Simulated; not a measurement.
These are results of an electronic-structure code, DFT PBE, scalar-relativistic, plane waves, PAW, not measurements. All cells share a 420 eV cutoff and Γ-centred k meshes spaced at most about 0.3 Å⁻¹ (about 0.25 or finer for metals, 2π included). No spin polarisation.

These are static total energies at zero pressure.

Two relaxed structures of Mg₂Te₃O:

A.

```cif
data_structure
_symmetry_space_group_name_H-M 'Cmmm'
_symmetry_Int_Tables_number 65
_cell_length_a 7.5296
_cell_length_b 11.7268
_cell_length_c 4.3531
_cell_angle_alpha 90.000
_cell_angle_beta 90.000
_cell_angle_gamma 90.000
_cell_volume 384.38
loop_
_atom_site_label
_atom_site_type_symbol
_atom_site_symmetry_multiplicity
_atom_site_Wyckoff_symbol
_atom_site_fract_x
_atom_site_fract_y
_atom_site_fract_z
_atom_site_occupancy
Mg1 Mg 4 h 0.72934 0.00000 0.50000 1
Te1 Te 4 j 0.50000 0.81476 0.50000 1
Te2 Te 2 a 0.00000 0.00000 0.00000 1
O1 O 2 d 0.00000 0.00000 0.50000 1
```

B.

```cif
data_structure
_symmetry_space_group_name_H-M 'P-4m2'
_symmetry_Int_Tables_number 115
_cell_length_a 3.5870
_cell_length_b 3.5870
_cell_length_c 11.8174
_cell_angle_alpha 90.000
_cell_angle_beta 90.000
_cell_angle_gamma 90.000
_cell_volume 152.05
loop_
_atom_site_label
_atom_site_type_symbol
_atom_site_symmetry_multiplicity
_atom_site_Wyckoff_symbol
_atom_site_fract_x
_atom_site_fract_y
_atom_site_fract_z
_atom_site_occupancy
Mg1 Mg 2 g 0.50000 0.00000 0.79744 1
Te1 Te 2 g 0.50000 0.00000 0.33131 1
Te2 Te 1 a 0.00000 0.00000 0.00000 1
O1 O 1 b 0.50000 0.50000 0.00000 1
```

Question: Which is lower in energy, and by how much?

Answer: A is lower, by 70 meV/atom. A has space group Cmmm (No. 65), 32.0 Å³/atom and no gap on its mesh; B has space group P-4m2 (No. 115), 25.3 Å³/atom and no gap. Counting O or Te atoms around Mg (for each partner element, those within 1.25 times its shortest distance or 1.15 times the sum of covalent radii, where it is the nearest in units of that sum or under 1.3), A has Mg 5 and B has Mg 6. In A, Mg is surrounded by 1 O at 2.04 Å, 2 Te at 2.78 Å and 2 Te at 2.98 Å; around Te on a site of symmetry m2m lie 2 Mg at 2.78 Å; O is surrounded by 2 Mg at 2.04 Å and 2 Te at 2.18 Å; 1 more site not described. In B, Mg is surrounded by 6 Te at 2.96–2.99 Å, 2 O at 2.99 Å and 4 Mg at 3.59 Å; Te on a site of symmetry 2mm has 4 Mg at 2.96 Å; around O lie 4 Te at 2.54 Å and 4 Mg at 2.99 Å; 1 more site not described. Both come from invented guesses. The lowest form computed isn't among them: it has space group P4mm (No. 99), 24.6 Å³/atom and lies 247 meV/atom below the best shown.

Weakly bound directions are ill-defined at this level, which has no dispersion term (Cmmm, P-4m2), and this can change margins and order among such cells. These runs have no spin–orbit coupling, which can matter for Te. Cells relaxed within their symmetry can be saddle points. Some types were kept out of the candidates beforehand, so the set may lack a known form.
